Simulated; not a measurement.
Computed with DFT PBE, scalar-relativistic, plane waves, PAW. All cells share a 420 eV cutoff and Γ-centred k meshes spaced at most about 0.3 Å⁻¹ (about 0.25 or finer for metals, 2π included). No spin polarisation in the final relaxations.

Temperature and zero-point effects are left out. All come from trial cells, and lower structures may exist.

Problem. Which of these relaxed structures of Be₂NiH is the lowest in energy?
1.

```xyz
4
Lattice="2.4044 0.0000 0.0000 0.0000 2.4044 0.0000 0.0000 0.0000 5.3564" Properties=species:S:1:pos:R:3 pbc="T T T"
Be    1.2022    1.2022    3.8660
Be    1.2022    1.2022    1.4903
Ni    0.0000    0.0000    0.0000
H     0.0000    0.0000    2.6782
```

2.

```xyz
4
Lattice="2.9019 0.0000 0.0000 0.0000 2.9019 0.0000 0.0000 0.0000 4.2696" Properties=species:S:1:pos:R:3 pbc="T T T"
Be    0.0000    0.0000    2.1348
Be    1.4510    1.4510    0.0000
Ni    0.0000    0.0000    0.0000
H     1.4510    1.4510    2.1348
```

3.

```xyz
4
Lattice="3.5862 0.0000 0.0000 0.0000 3.5862 0.0000 0.0000 0.0000 2.5405" Properties=species:S:1:pos:R:3 pbc="T T T"
Be    0.0000    1.7931    1.2702
Be    1.7931    0.0000    1.2702
Ni    0.0000    0.0000    0.0000
H     1.7931    1.7931    1.2702
```

Solution. 3. It has space group P4/mmm (No. 123); the next, 1, with space group P4/mmm (No. 123), lies 34 meV/atom higher. Counting Be or Ni atoms around H (for each partner element, those within 1.25 times its shortest distance or 1.15 times the sum of covalent radii, where it is the nearest in units of that sum or under 1.3; the shortest distance is added where it is long for a bond), the lowest has H 4 and the next has H 8 from 2.1 Å. Even the lowest lies +0.14 eV/atom against the elements.

With hydrogen, zero-point motion can shift such differences by 10 meV/atom or more. Trial moments died out on the coarse mesh in P4/mmm; another magnetic start might hold. Cells relaxed within their symmetry can be saddle points. Some candidate types were left out of the draw beforehand, so a known form may be missing.

Wall-clock times with 4 atoms in the input, where recorded: PBE single point (3 runs), 3.7 to 6 s each; PBE cell relaxation (3 runs), 39 to 53 s each. They ran on one thread of Arm Neoverse V2. Launch command: `dft run input.yaml --threads 1 --pin off --max-ram 2560MiB --backend cpu --events-out ev --progress --plain --runs-dir out`. Each time covers all that its run computed. The hosts were shared, so the times are rough. The program was a development build.
